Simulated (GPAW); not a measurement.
Write an ASE script for GPAW 26.7.0 that does the following.

```yaml
Task: single point
Functional: PBE
Potentials_or_basis: GPAW PAW data sets (gpaw-data 1.2.1)
Cutoff: 800 eV
Basis: pw
k_mesh: 6 × 6 × 6
Occupations: gaussian, width 0.05 eV
Spin: no spin polarisation
Hubbard_terms: Ho f U = 2 eV
Maxiter: 150
```

The structure of HoSe lies in HoSe.xyz:

```xyz
2
Lattice="0.0000000000 2.8399998300 2.8399998300 2.8399998300 0.0000000000 2.8399998300 2.8399998300 2.8399998300 0.0000000000" Properties=species:S:1:pos:R:3 pbc="T T T"
Ho     2.8399998300      2.8399998300      2.8399998300
Se     0.0000000000      0.0000000000      0.0000000000
```

The cell comes from a database or a generator and needn't be the stable form of this composition.

These files were run (other wordings do the same):

run.py

```python
from ase.dft.bandgap import bandgap
from ase.io import read, write
from ase.units import GPa
from gpaw import GPAW, PW

atoms = read('HoSe.xyz')

calc = GPAW(mode=PW(800),
            xc='PBE',
            kpts={'size': (6, 6, 6), 'gamma': True},
            occupations={'name': 'methfessel-paxton', 'order': 0, 'width': 0.05},
            setups={'Ho': ':f,2.0'},
            nbands=27,
            convergence={'density': 1e-05, 'energy': 1e-05},
            maxiter=150,
            txt='gpaw.txt')
atoms.calc = calc
energy = atoms.get_potential_energy()
forces = atoms.get_forces()
stress = atoms.get_stress()
calc.write('gs.gpw')
write('result.traj', atoms)
print(f'Energy: {energy:.6f} eV')
print('Forces (eV/A):')
print(forces.round(4))
print('Stress (GPa):', (stress / GPa).round(3))
print('Fermi level:', round(calc.get_fermi_level(), 4), 'eV')
print(f'Gap: {bandgap(calc)[0]:.4f} eV, direct: {bandgap(calc, direct=True)[0]:.4f} eV')
```

Potentials or basis: GPAW PAW data sets (gpaw-data 1.2.1), pw.

Command:

```sh
$ OMP_NUM_THREADS=1 python run.py
```

It gave:

The pressure is 7.6 GPa and the band gap on the k mesh is none (metal or under the smearing width).

Caveat: one-centre terms of the f shell are cut off; the run has no spin polarisation; U without spin polarisation on a metal has little footing.

Run time: 64 s on 1 thread of AMD EPYC 7571 (shared host), peak memory 0.21 GiB.
